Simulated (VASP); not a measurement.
# LiF: MP2 energy

LiF, Fm-3m (no. 225), 2 atoms in the cell. HF, MP2; PAW potentials F_GW, Li_sv_GW (PBE set).

## Input

INCAR.step1:
```
SYSTEM = LiF
ISMEAR = 0
SIGMA = 0.01
EDIFF = 1E-6
PREC = Accurate
LASPH = .True.
LREAL = .False.
LCHARG = .False.
ENCUT = 450
GGA = PE
LWAVE = .True.
ALGO = Normal
```

INCAR.step2:
```
SYSTEM = LiF
ISMEAR = 0
SIGMA = 0.01
EDIFF = 1E-7
PREC = Accurate
LASPH = .True.
LREAL = .False.
LCHARG = .False.
ENCUT = 450
GGA = PE
LHFCALC = .True.
AEXX = 1.0
ALDAC = 0.0
AGGAC = 0.0
HFRCUT = -1
PRECFOCK = Fast
LORBITALREAL = .True.
ALGO = All
LWAVE = .True.
```

INCAR.step3, as INCAR.step2 but for:
```
- EDIFF = 1E-7
- ALGO = All
+ EDIFF = 1E-8
+ ALGO = Exact
+ NELM = 1
+ NBANDS = 344
```

INCAR.step4, as INCAR.step3 but for:
```
- HFRCUT = -1
- ALGO = Exact
- NELM = 1
- LWAVE = .True.
+ ALGO = ACFDTRK
+ NOMEGA = 6
+ LMP2LT = .True.
+ KPAR = 4
+ LWAVE = .False.
```

KPOINTS:
```
k-points
0
Gamma
  2 2 2
```

POSCAR:
```
LiF
1.0
    0.0000000000      2.0140000000      2.0140000000
    2.0140000000      0.0000000000      2.0140000000
    2.0140000000      2.0140000000      0.0000000000
F Li
1 1
Direct
    0.5000000000      0.5000000000      0.5000000000
    0.0000000000      0.0000000000      0.0000000000
```

Commands (each step's output is kept before the next begins):
```
cat potpaw_PBE.64/F_GW/POTCAR potpaw_PBE.64/Li_sv_GW/POTCAR > POTCAR
cp INCAR.step1 INCAR
mpirun -np 8 vasp_std > vasp.out
cp INCAR.step2 INCAR
mpirun -np 8 vasp_std > vasp.out
cp INCAR.step3 INCAR
mpirun -np 8 vasp_std > vasp.out
cp INCAR.step4 INCAR
mpirun -np 8 vasp_std > vasp.out
```

## Result

- MP2 correlation energy (eV): -7.867
- Exchange part of the second-order energy (eV): 3.827
- Correlation energy at the largest cutoff (eV): -7.077
- Total energy in Hartree-Fock (eV): -19.797
- Total energy in MP2 (eV): -27.665

Correlation energy against the response cutoff (eV per cell); the program extrapolates from these:

| ENCUTGW (eV) | Correlation energy |
|---|---|
| 300 | -7.077 |
| 285.7 | -7.021 |
| 272.1 | -6.952 |
| 259.2 | -6.877 |
| 246.8 | -6.806 |
| 235.1 | -6.739 |
| 223.9 | -6.649 |
| 213.2 | -6.541 |

The starting orbitals have a gap of 22.13 eV on the mesh.

Limits: the cutoff lies under the usual one of these potentials, so the numbers hold a basis-set error; the plane-wave cutoff lies under the usual one for these potentials, so absolute numbers hold a basis-set error; the cell's absolute correlation energy isn't converged; only differences at like settings carry meaning.

VASP 6.6.1 took 37 s on 8 cores (Intel Xeon 6975P-C (Granite Rapids)), a shared host.
